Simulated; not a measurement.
# Al started on a Zn site and a S vacancy, 6.96 Å apart on the ideal sites in zincblende ZnS, 63 atoms, charge 0

All numbers come from an electronic-structure code (PAW, plane waves, no spin–orbit coupling) at the single k point (¼, ¼, ¼) without its symmetry partners. The atoms were relaxed with PBEsol in a fixed cell; other functionals are single points on those atoms unless said otherwise. The valence top and gap of the host come from its small cell on a dense mesh, with the band extrema sought between the mesh points, lined up by the mean potential, PBEsol gap 2.09 eV, r²SCAN gap 2.79 eV.

Cell: a = 10.713 Å, b = 10.713 Å, c = 10.713 Å, α = 90.00°, β = 90.00°, γ = 90.00°.

Nearest atoms after relaxation, from the placed atom (for vacancies from the middle of the vacant sites): S at 2.28 Å, S at 2.29 Å, S at 2.29 Å, S at 2.29 Å.

Chemical potentials μ are those of reference phases of the elements at zero temperature by the same functional (the usual solids, diamond for C, grey Sn, and the molecules H2, N2, O2, F2, Cl2, Br2 and S8).

```tsv
functional	E(defect) − E(host) − Σ nμ + q·E_VBM (eV)	monopole (eV)	alignment (eV)	formation energy at E_F = VBM (eV)	moment (μB)	wall time, shared host
PBEsol	4.11	0.00	0.00	4.11	1.0	25 s on NVIDIA GB300 (relaxation)
```

Problem. Estimate the formation energy and moment that r²SCAN gives on these atoms.

Solution. 4.29 eV at E_F = VBM, moment 1.0 μB.

r²SCAN one-electron levels near the gap (the ten most localised at most), from the host's valence top:

```tsv
level (eV)	spin	filling	atoms sharing it	element of the atom with most weight
1.74	up	1.00	11.0	Zn
2.45	down	0.00	11.8	Zn
3.02	up	0.00	15.5	Zn
```

All elements are taken at their own reference at once; growth conditions shift these energies, within the limits that competing phases set.

One k point and a cell of this size can leave errors of several tenths of an eV in such numbers.
